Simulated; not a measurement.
# Guessed and relaxed cells of Si5W

Recipe of this trial structure of Si5W: random cell by space group and Wyckoff sites (P6/mmm, No. 191). Lengths were set from tabulated atomic sizes, so they are only a guess.

start.cif

```cif
data_structure
_symmetry_space_group_name_H-M 'P 1'
_symmetry_Int_Tables_number 1
_cell_length_a 3.8091
_cell_length_b 3.8091
_cell_length_c 7.7140
_cell_angle_alpha 90.000
_cell_angle_beta 90.000
_cell_angle_gamma 120.000
_cell_volume 96.93
loop_
_atom_site_label
_atom_site_type_symbol
_atom_site_fract_x
_atom_site_fract_y
_atom_site_fract_z
_atom_site_occupancy
Si1 Si 0.33333 0.66667 0.73178 1
Si2 Si 0.33333 0.66667 0.26822 1
Si3 Si 0.66667 0.33333 0.26822 1
Si4 Si 0.66667 0.33333 0.73178 1
Si5 Si 0.00000 0.00000 0.00000 1
W1 W 0.00000 0.00000 0.50000 1
```

Theory: DFT PBE, scalar-relativistic, plane waves, PAW. Cutoff 420 eV, Gaussian smearing, Γ-centred meshes. Cell and atoms relax first on a coarse mesh and then on a finer one. In between, the cell is made exact in the group found at 0.06 Å. In metals the finer mesh still leaves noise of several meV/atom or more. The steps can't lower the symmetry of their start. No spin polarisation.

end.cif

```cif
data_structure
_symmetry_space_group_name_H-M 'P 1'
_symmetry_Int_Tables_number 1
_cell_length_a 4.4723
_cell_length_b 4.4723
_cell_length_c 4.9775
_cell_angle_alpha 90.000
_cell_angle_beta 90.000
_cell_angle_gamma 120.000
_cell_volume 86.22
loop_
_atom_site_label
_atom_site_type_symbol
_atom_site_fract_x
_atom_site_fract_y
_atom_site_fract_z
_atom_site_occupancy
Si1 Si 0.33333 0.66667 0.74705 1
Si2 Si 0.33333 0.66667 0.25295 1
Si3 Si 0.66667 0.33333 0.25295 1
Si4 Si 0.66667 0.33333 0.74705 1
Si5 Si 0.00000 0.00000 0.00000 1
W1 W 0.00000 0.00000 0.50000 1
```

The symmetry stays P6/mmm (No. 191). The volume per atom shrinks by 11.0 %, from 16.2 to 14.4 Å³. The shortest distance goes from 2.20 Å (Si–Si) to 2.46 Å (Si–Si). The ratio c/a of the conventional cell changes by a factor of 0.55. The energy falls by about 0.52 eV/atom (the start's value is from the coarse mesh).

```
Volume per atom                            : 14.37 Å³
Density                                    : 6.25 g/cm³
Formation energy                           : +0.38 eV/atom
Gap on the 12×12×8 mesh of the 6-atom cell : 0 eV (a metal)
```

Energies over the elements count from the elements' standard structures at the same level, with no fitted energy shifts. A positive value: parting into the elements would lower its energy.

The last run used Gaussian smearing of 0.10 eV. These runs have no spin–orbit coupling, which can matter for W. Symmetry constrained the relaxation, so the result can be a saddle point. In all, the 4 runs took 4.1 min on 1 thread of Intel(R) Xeon(R) Processor @ 2.50GHz (Skylake/Cascade Lake), with other jobs on the host. Another cell of Si5W relaxed alike, in P-62m, lies 142 meV/atom lower, so this cell isn't the stable form at this level.
